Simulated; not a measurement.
**Relaxing Be₃Pt**

These are results of DFT PBE, scalar-relativistic, plane waves, PAW, not measurements. Cutoff 420 eV, Γ-centred k mesh, Gaussian smearing, no spin polarisation in the final step.

The start puts Be₃Pt on the sites of a reported K3N cell (P6_3/mcm, No. 193), with Pt in place of N, Be in place of K, at a guessed volume.

```yaml
crystal:
  lattice:
    - [4.95026, 0.00000, 0.00000]
    - [-2.47513, 4.28705, 0.00000]
    - [0.00000, 0.00000, 4.81949]
  atoms:
    - { symbol: Be, position: [0.26000, 0.00000, 0.25000] }
    - { symbol: Be, position: [0.26000, 0.26000, 0.75000] }
    - { symbol: Be, position: [0.00000, 0.26000, 0.25000] }
    - { symbol: Be, position: [0.74000, 0.00000, 0.75000] }
    - { symbol: Be, position: [0.74000, 0.74000, 0.25000] }
    - { symbol: Be, position: [0.00000, 0.74000, 0.75000] }
    - { symbol: Pt, position: [0.00000, 0.00000, 0.00000] }
    - { symbol: Pt, position: [0.00000, 0.00000, 0.50000] }
```

Steps on the 6×6×4 mesh (8 atoms). 9 of 10 steps are shown, and the free energy counts from the last. Trial steps that were taken back and renewals of the plane-wave basis can be among the rows.

```
step  ΔF (meV/atom) V (Å³/atom) P (GPa) largest force component (eV/Å)
   1         3643.6        12.78   116.53                          15.226
   2         2112.7        13.76    61.71                           9.040
   3         1033.4        14.31    19.70                           4.007
   4          640.7        13.49     5.96                           2.153
   5          386.9        12.23     2.14                           1.573
   6          157.8        11.60    -5.55                           0.997
   7           21.6        10.52     0.72                           0.542
   8           -0.1        10.49    -0.24                           0.041
  10            0.0        10.48    -0.12                           0.001
```

A final relaxation ran on a 12×12×18 mesh. The relaxed crystal, P6/mmm (No. 191):

Space group P6/mmm (No. 191). a = 4.288 Å, b = 4.288 Å, c = 2.633 Å, α = 90.00°, β = 90.00°, γ = 120.00°
| atom | site | symmetry | x | y | z |
| --- | --- | --- | --- | --- | --- |
| Be | 3g | mmm | 0.5000 | 0.0000 | 0.5000 |
| Pt | 1a | 6/mmm | 0.0000 | 0.0000 | 0.0000 |

| Item | Value |
| --- | --- |
| Volume per atom | 10.48 Å³ |
| Density | 8.80 g/cm³ |
| Energy over the elements | -0.19 eV/atom |
| Gap on the 12×12×18 mesh | 0 eV (a metal) |

The zero of energy is the elements' standard structures at the same level; no fitted shifts are applied.

The final run used a 12×12×18 mesh on its 4-atom cell and 0.10 eV smearing. The k mesh leaves about 4 meV/atom of noise in metals. Spin–orbit coupling is left out.

Symmetry constrained the relaxation, so the result can be a saddle point.

Cost: 3 runs of about 1.4 core-minutes in all, on Arm Neoverse V1 (shared hosts).